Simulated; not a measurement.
All numbers below come from DFT PBE, scalar-relativistic, plane waves, PAW. Cutoff 420 eV, Γ-centred meshes of about 0.25 Å⁻¹ or finer for metals and 0.3 Å⁻¹ for insulators (2π included), Gaussian smearing. No spin polarisation.

Temperature and zero-point effects are left out.

Two relaxed structures of Hf4Si:

A.

```xyz
5
Lattice="-1.7345 1.7345 8.4762 1.7345 -1.7345 8.4762 1.7345 1.7345 -8.4762" Properties=species:S:1:pos:R:3 pbc="T T T"
Hf    0.0000    0.0000    3.2379
Hf    0.0000    0.0000    9.8967
Hf    0.0000    0.0000    7.0557
Hf    0.0000    0.0000   13.7145
Si    0.0000    0.0000    0.0000
```

B.

```xyz
10
Lattice="6.2510 0.0000 0.0000 0.0000 6.2510 0.0000 0.0000 0.0000 5.5219" Properties=species:S:1:pos:R:3 pbc="T T T"
Hf    4.1381    1.0126    4.1282
Hf    5.2385    4.1381    4.1282
Hf    2.1129    1.0126    1.3937
Hf    4.1381    5.2385    1.3937
Hf    1.0126    2.1129    4.1282
Hf    5.2385    2.1129    1.3937
Hf    1.0126    4.1381    1.3937
Hf    2.1129    5.2385    4.1282
Si    3.1255    3.1255    0.0000
Si    0.0000    0.0000    0.0000
```

Task: Which form is favoured at zero pressure, and by what margin per atom?

Result: B is lower, by 18 meV/atom. A has space group I4/mmm (No. 139), 20.4 Å³/atom and no gap on its mesh; B has space group P4/nbm (No. 125), 21.6 Å³/atom and no gap. Counting Hf atoms around Si (those within 1.25 times the shortest such distance or 1.15 times the sum of covalent radii, 1.27 where that leaves under three; a plus sign parts nearer from farther groups), A has Si 8+2 and B has Si 8. The lower one is the more open, so pressure narrows the difference. Both come from trial cells of a structure search.

The k mesh leaves some 4 meV/atom of noise in the energy of each metallic cell. These runs have no spin–orbit coupling, which can matter for Hf. With atoms moved at random, B came back. A had no clear such test and can be a saddle point.

Wall times, where recorded: PBE cell relaxation (2 runs, 5 to 10 atoms), 94 s to 1.7 min each on one thread; PBE phonon run, 11 min on 3 threads. They ran on AMD EPYC 9R45 (Zen 5). Launch command of the longest: `dft run input.yaml --threads 3 --pin off --max-ram 7680MiB --backend cpu --events-out ev --progress --plain --runs-dir out`. This isn't a like-for-like benchmark. The hosts were shared with other jobs. The program was a development build.
